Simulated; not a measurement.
Level of theory: DFT PBE, scalar-relativistic, plane waves, PAW. Settings: cutoff 420 eV, Γ-centred meshes spaced at most about 0.3 Å⁻¹, and about 0.25 Å⁻¹ or finer for metals (2π included), Gaussian smearing. No spin polarisation in the final relaxations.

All energies are static (0 K, no zero-point motion).

Two forms of Al3Co2Ru were relaxed alike.

A.

```cif
data_structure
_symmetry_space_group_name_H-M 'P-3m1'
_symmetry_Int_Tables_number 164
_cell_length_a 4.1099
_cell_length_b 4.1099
_cell_length_c 5.0461
_cell_angle_alpha 90.000
_cell_angle_beta 90.000
_cell_angle_gamma 120.000
_cell_volume 73.82
loop_
_atom_site_label
_atom_site_type_symbol
_atom_site_symmetry_multiplicity
_atom_site_Wyckoff_symbol
_atom_site_fract_x
_atom_site_fract_y
_atom_site_fract_z
_atom_site_occupancy
Al1 Al 2 d 0.33333 0.66667 0.32539 1
Al2 Al 1 a 0.00000 0.00000 0.00000 1
Co1 Co 2 d 0.33333 0.66667 0.83671 1
Ru1 Ru 1 b 0.00000 0.00000 0.50000 1
```

B.

```cif
data_structure
_symmetry_space_group_name_H-M 'P4/mmm'
_symmetry_Int_Tables_number 123
_cell_length_a 2.9139
_cell_length_b 2.9139
_cell_length_c 8.7060
_cell_angle_alpha 90.000
_cell_angle_beta 90.000
_cell_angle_gamma 90.000
_cell_volume 73.92
loop_
_atom_site_label
_atom_site_type_symbol
_atom_site_symmetry_multiplicity
_atom_site_Wyckoff_symbol
_atom_site_fract_x
_atom_site_fract_y
_atom_site_fract_z
_atom_site_occupancy
Al1 Al 1 a 0.00000 0.00000 0.00000 1
Al2 Al 2 g 0.00000 0.00000 0.32596 1
Co1 Co 2 h 0.50000 0.50000 0.16033 1
Ru1 Ru 1 d 0.50000 0.50000 0.50000 1
```

Question: Which form is favoured at zero pressure, and by what margin per atom?

Answer: A is lower, by 21 meV/atom. A has space group P-3m1 (No. 164), 12.3 Å³/atom and no gap on its mesh; B has space group P4/mmm (No. 123), 12.3 Å³/atom and no gap. Counting all near atoms (those within 1.25 times the shortest distance at each site; a plus sign parts nearer from farther groups), A and B both have Al 8+6, Co 8+6, Ru 8+6. Both come from invented guesses.

Trial moments died out on the coarse mesh in P-3m1 and P4/mmm; another magnetic start might hold. With atoms moved at random, P-3m1 came back. Other cells relaxed within their symmetry can be saddle points.

Wall-clock times with 6 atoms in the input, where recorded: PBE single point (2 runs), 20 to 34 s each; PBE cell relaxation (2 runs), 83 s to 2 min each. They ran on one thread of Intel Xeon at 2.7 GHz. Launch command: `dft run input.yaml --threads 1 --pin off --max-ram 2560MiB --backend cpu --events-out ev --progress --plain --runs-dir out`. Each time covers all that its run computed. The hosts were shared, so the times are rough. The program was a development build.
